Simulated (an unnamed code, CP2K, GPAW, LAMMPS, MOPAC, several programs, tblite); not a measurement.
**CsCl (NiAs type) from semi-empirical methods to plane-wave DFT**

CsCl, NiAs type, relaxed with r2SCAN in the unnamed code, was computed with several methods. Space group P6_3/mmc (No. 194), hexagonal; a = 4.817 Å, c = 8.514 Å in the conventional setting, 42.77 Å³ an atom. Around Cs lie 6 Cl at 3.50 Å; around Cl lie 6 Cs at 3.50 Å. The calculation is spin-unpolarised, and the structure need not be a phase that has been made.

```yaml
crystal:
  lattice:
    - [4.81686, 0.00000, 0.00000]
    - [-2.40843, 4.17152, 0.00000]
    - [0.00000, 0.00000, 8.51361]
  atoms:
    - { symbol: Cs, position: [0.00000, 0.00000, 0.00000] }
    - { symbol: Cs, position: [0.00000, 0.00000, 0.50000] }
    - { symbol: Cl, position: [0.33333, 0.66667, 0.25000] }
    - { symbol: Cl, position: [0.66667, 0.33333, 0.75000] }
```

Gaps and times are for a single point on this cell; volume and bulk modulus come from each method's own relaxation or energy curve at fixed shape, which is too stiff where a cell has free coordinates or axes. Times are rough, from shared hosts (Arm Neoverse N1), and each method has its own mesh and cell size. A double dagger marks a value from a curve with shape and coordinates held. A star marks a curve whose lowest point is an end point. PM6 (MOPAC), PM7 (MOPAC), GFN2-xTB (tblite) treat a cluster of cells at its zone centre, which samples few k points: where these miss a band edge, the gap comes out too large for that reason alone. Gaps from k meshes are read at a limited set of points (mesh, symmetry points, PBE's band edges), so each method's own least gap may be somewhat smaller. Force fields have no electrons; where one was fitted to this phase, its volume and modulus reflect the fit. xTB and the PM methods were fitted mostly to molecules, and can miss a solid's gap by electronvolts. Minimal bases can be far off for gaps. GLLB-SC's gap includes the derivative discontinuity. d marks a direct gap, i an indirect one (no mark: not told apart), a dash a value that wasn't computed or didn't pass its checks.

```json
{"method": "ffield.eim (LAMMPS)", "kind": "force field", "gap (eV)": "–", "own volume (Å³/atom)": "–", "bulk modulus (GPa)": "–", "atoms computed": "4"}
{"method": "PM7 (MOPAC)", "kind": "semi-empirical", "gap (eV)": "5.54", "own volume (Å³/atom)": "–", "bulk modulus (GPa)": "–", "atoms computed": "16"}
{"method": "PM6 (MOPAC)", "kind": "semi-empirical", "gap (eV)": "8.00", "own volume (Å³/atom)": "–", "bulk modulus (GPa)": "–", "atoms computed": "16"}
{"method": "GFN2-xTB (tblite)", "kind": "tight binding", "gap (eV)": "4.87", "own volume (Å³/atom)": "–", "bulk modulus (GPa)": "–", "atoms computed": "16"}
{"method": "light PBE (260 eV, its own mesh)", "kind": "light plane-wave", "gap (eV)": "4.85 i", "own volume (Å³/atom)": "–", "bulk modulus (GPa)": "–", "atoms computed": "4", "processor time": "2.2 s"}
{"method": "PBE", "kind": "semilocal", "gap (eV)": "4.85 i", "own volume (Å³/atom)": "44.26", "bulk modulus (GPa)": "12‡", "atoms computed": "4", "processor time": "9.4 s"}
{"method": "PBE/SZV (CP2K)", "kind": "small basis", "gap (eV)": "3.33 i", "own volume (Å³/atom)": "47.55*‡", "bulk modulus (GPa)": "–", "atoms computed": "4"}
{"method": "r2SCAN", "kind": "semilocal", "gap (eV)": "5.42 i", "own volume (Å³/atom)": "42.77", "bulk modulus (GPa)": "14‡", "atoms computed": "4", "processor time": "23 s"}
{"method": "PBE/DZVP (CP2K)", "kind": "small basis", "gap (eV)": "4.83 i", "own volume (Å³/atom)": "44.32‡", "bulk modulus (GPa)": "13‡", "atoms computed": "4"}
{"method": "GLLB-SC (GPAW)", "kind": "model potential", "gap (eV)": "9.36", "own volume (Å³/atom)": "–", "bulk modulus (GPa)": "–", "atoms computed": "4"}
```

Against r2SCAN (5.42 eV) the nearest gap at the points sampled is that of PM7 (MOPAC) (+0.12 eV) and the farthest that of GLLB-SC (GPAW) (+3.94 eV). r2SCAN is only a yardstick of convenience: semilocal gaps usually lie below measured ones, which GLLB-SC and hybrids aim to mend.

Volumes against r2SCAN's: PBE +3.5 %.

Runs without a result: GFN1-xTB (tblite) (single point), PBE/single zeta (GPAW) (single point).

The runs are scalar-relativistic, without spin-orbit coupling.
